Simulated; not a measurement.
Input

```yaml
crystal:
  lattice:
    - [0.0, 1.6019877023, 1.6019877023]
    - [1.6019877023, 0.0, 1.6019877023]
    - [1.6019877023, 1.6019877023, 0.0]
  atoms:
    - { symbol: C, position: [0.0, 0.0, 0.0] }
hamiltonian:
  xc: blyp
  pseudopotentials:
    kind: paw
    paw:
      C: "pseudopotentials/C.paw"
basis:
  ecutwfc: 420
  fft_grid_basis: typed
kpoints:
  mp_grid: { grid: [28, 28, 28], shift: [0, 0, 0] }
magnetization:
  spin_polarized: false
scf:
  occupations: { method: fermi_dirac, width: 0.1 }
```

and its output:

```
Engine: dft, aarch64-unknown-linux-gnu
Pseudopotentials: kind: paw
Pseudopotential: C, paw, valence charge 4, recommended cutoff 420 eV (normal) 
Functional definition: BLYP
  parameter beta = 0.0042
  parameter a = 0.04918
  parameter b = 0.132
  parameter c = 0.2533
  parameter d = 0.349
  exchange = b88_x(beta = beta)
  correlation = lyp_c(a = a, b = b, c = c, d = d)
Crystal: 1 atoms, lattice volume = 8.223 Å³
Basis set: ecut = 420 eV, 169 PW (Γ), exchange–correlation on 32×32×32 points (8 copies of the dense FFT grid, shifted against one another)
Bands: 6, of which v1, the nominal top of the filled ones, is band 2 counted from 1 (1 counted from 0)
Symmetry: 48 space group operations
Space group: Fm-3m (ITA 225), of the structure as read, at distance tolerance 2.0e-5 Å
k-points: 624 of 21952
Non-local potential: C, projectors of the file, l = 0: 2, l = 1: 2, l = 2: 1
PAW form: soft (Blöchl's): semilocal exchange-correlation on the pseudo side does not see the compensation charge
PAW frozen core: C, regenerated for the run's functional, and the local potential with it (the file was generated under x = pbe(κ = 0.804, μ = 0.2195149727645171), c = pbe(β = 0.06672455060314922))
PAW one-centre angular grid: C, 110 points (default); XC on 64 Gauss nodes
Initial density: superposition of atomic densities (neutral atoms: chi_scale 0, normalization atom), corrected by the library's trained network
Initial wavefunctions: pseudopotential atomic-orbital guess
Functional: x = b88, c = lyp
SCF iter   1: F=—  HF=-247.045188 eV  |F-HF|=—  |Δ(HF+E_count)|=         —  Δρ=1.97e-2  dr2=2.23e-2  ethr=1.77e-3  ⟨swp⟩=5.0  Hψ=28750  notcnv=0
SCF iter   2: F=—  HF=-247.037122 eV  |F-HF|=—  |Δ(HF+E_count)|=   8.07e-3  Δρ=5.79e-3  dr2=2.01e-3  ethr=5.58e-4  ⟨swp⟩=2.0  Hψ=10098  notcnv=0  defer=22
SCF iter   3: F=—  HF=-247.036388 eV  |F-HF|=—  |Δ(HF+E_count)|=   7.34e-4  Δρ=5.24e-4  dr2=1.47e-5  ethr=5.02e-5  ⟨swp⟩=2.0  Hψ=4922  notcnv=0  defer=22
SCF iter   4: F=—  HF=-247.036395 eV  |F-HF|=—  |Δ(HF+E_count)|=   7.24e-6  Δρ=1.93e-4  dr2=2.04e-6  ethr=3.67e-7  ⟨swp⟩=2.1  Hψ=4906  notcnv=0  defer=22
iter 5 did not close the SCF: its close was put off for the readings that it lacked (scf_convergence_deferred on its scf_iter line)
SCF iter   5: F=-247.036394 eV  HF=-247.036394 eV  |F-HF|=3.57e-8  |Δ(HF+E_count)|=   8.74e-7  Δρ=3.39e-5  dr2=6.34e-8  ethr=5.11e-8  ⟨swp⟩=2.0  Hψ=4874  notcnv=0  defer=22
SCF iter   6: F=-247.036394 eV  HF=-247.036394 eV  |F-HF|=1.03e-10  |Δ(HF+E_count)|=   2.66e-8  Δρ=1.86e-6  dr2=1.88e-10  ethr=1.58e-9  ⟨swp⟩=1.0  Hψ=10455  notcnv=0
SCF 1 converged in 6 iterations: F = -247.036394 eV  dr2 = 1.88e-10
SCF converged after 6 iterations
Free energy (F): -247.036394 eV
Harris-Foulkes:  -247.036394 eV  (|F-HF|=1.03e-10)
Internal energy: -247.022577 eV  (E = F + TS)
E sigma→0 (E₀):  -247.029486 eV
Entropy (-TS):   -0.013818 eV (-13.818 meV/atom)
Fermi energy:    8.882570 eV
--- Per-component energies (eV) ---
  E_band       = 9.468109
  E_kinetic    = 76.054584
  E_local      = -51.965402  (includes V_loc(G=0)·N_el)
  E_nonlocal   = 29.922149
  E_hartree    = 7.236606
  E_xc         = -44.594044
  E_vxc        = -54.778701  (∫ρ·V_xc dr)
  E_paw        = -98.831945  (= ΣΔE_a)
  E_vpaw       = -4.237796  (= ΣTr[D̂ρ^β])
  E_aug_tail   = 0.000001  (compensation charges beyond the density's cutoff)
  E_ewald      = -164.846180
  E_core_change = 0.001654  (= ΣΔE_core)
  E_smearing   = -0.013818  (= −TS)
  E_closure    = 0.000000  (closes the sum)
  Σ components = -247.036394   (vs F -247.036394, Δ=0.00e0)
```

Timing: the run behind this took 1.1 s of wall time on 2 threads of Arm Neoverse V2. The host was shared, so the time is rough. The program was a development build.
